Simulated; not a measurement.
Trial structures of OF₃: starts and ends

Level of theory: DFT PBE+D3(BJ), scalar-relativistic, plane waves, PAW. All cells share a 420 eV cutoff and Γ-centred k meshes spaced at most about 0.3 Å⁻¹ (about 0.25 or finer for metals, 2π included). Collinear spin in cells that started with moments and kept them past the coarse steps, no spin elsewhere.

Each guess was relaxed in cell and atoms at zero pressure, within the symmetry of its start. Temperature and zero-point effects are left out. Coordination counts F atoms around O (those within 1.25 times the shortest such distance or 1.15 times the sum of covalent radii, 1.27 where that leaves under three; a plus sign parts nearer from farther groups; the shortest distance is added where it exceeds 1.18 times the sum of covalent radii).

| guess | made from | start group | V start (Å³/atom) | end group | V end (Å³/atom) | coordination at the end | gap on mesh (eV) | largest moment (μB) | E over the lowest end (meV/atom) |
| --- | --- | --- | --- | --- | --- | --- | --- | --- | --- |
| 1 | ScIr3 type | Pm-3m | 10.9 | Pm-3m | 10.8 | O 12 from 2.5 Å | 0 | 2.3 | 152 |
| 2 | MgPt3 type | P4/mmm | 9.4 | P4/mmm | 10.7 | O 8+4 from 2.4 Å | 0 | 2.2 | 114 |
| 3 | HgPb3 type | P4/mmm | 10.8 | P4/mmm | 11.7 | O 10 from 2.3 Å | 0 | 2.2 | 97 |
| 4 | random cell | Im-3m | 13.5 | Im-3m | 11.7 | O 6 from 2.3 Å | 0 | 2.2 | 0 |
| 5 | Nb3Te type | Pm-3n | 9.6 | Pm-3n | 10.9 | O 12 from 2.5 Å | 0 | 2.2 | 119 |
| 6 | Na3As type | Fm-3m | 10.3 | ? | ? | ? | ? | ? | ? |

Guess 6 as it starts:

```cif
data_structure
_symmetry_space_group_name_H-M 'Fm-3m'
_symmetry_Int_Tables_number 225
_cell_length_a 5.4739
_cell_length_b 5.4739
_cell_length_c 5.4739
_cell_angle_alpha 90.000
_cell_angle_beta 90.000
_cell_angle_gamma 90.000
_cell_volume 164.02
loop_
_atom_site_label
_atom_site_type_symbol
_atom_site_symmetry_multiplicity
_atom_site_Wyckoff_symbol
_atom_site_fract_x
_atom_site_fract_y
_atom_site_fract_z
_atom_site_occupancy
O1 O 4 a 0.00000 0.00000 0.00000 1
F1 F 4 b 0.50000 0.00000 0.00000 1
F2 F 8 c 0.25000 0.75000 0.75000 1
```

**Question.** Predict the end of this guess and its energy over the lowest end.

**Answer.** It ends in O and F ordered on bcc sites, space group Fm-3m (No. 225), with a = 5.565 Å, 10.8 Å³/atom and no gap, with moments up to 2.2 μB. It lies 143 meV/atom over the lowest end, above guess 5 and below guess 1. Counting F atoms around O, this end has O 8+6 from 2.4 Å and the lowest (guess 4) has O 6 from 2.3 Å.

```
O F
1.0
     0.00000    2.78244    2.78244
     2.78244    0.00000    2.78244
     2.78244    2.78244    0.00000
O F
1 3
Direct
  0.00000 0.00000 0.00000
  0.50000 0.50000 0.50000
  0.25000 0.25000 0.25000
  0.75000 0.75000 0.75000
```

Energies over the elements count from the elements' standard structures at the same level (F₂, O₂ as molecules), with no fitted energy shifts.

**Question.** Is the lowest end bound against the elements?

**Answer.** No: its formation energy is +0.82 eV/atom. A positive value: parting into the elements would lower its energy.

For metals, differences of a few meV/atom aren't resolved. The magnetic state reached may not be the lowest. Cells relaxed within their symmetry can be saddle points. A lower structure may well exist outside this small set. Some types were kept out of the candidates beforehand, so the set may lack a known form.

Time and hardware: 6 of the runs behind this (PBE+D3(BJ) cell relaxation; inputs of 4 to 8 atoms) needed 97 s to 5.5 min of wall time each (median 2.2 min), on one thread of Intel Xeon at 2.5 GHz (Skylake/Cascade Lake). Launch command: `dft run input.yaml --threads 1 --pin off --max-ram 2560MiB --backend cpu --events-out ev --progress --plain --runs-dir out`. The hosts were shared, and the program was a development build.
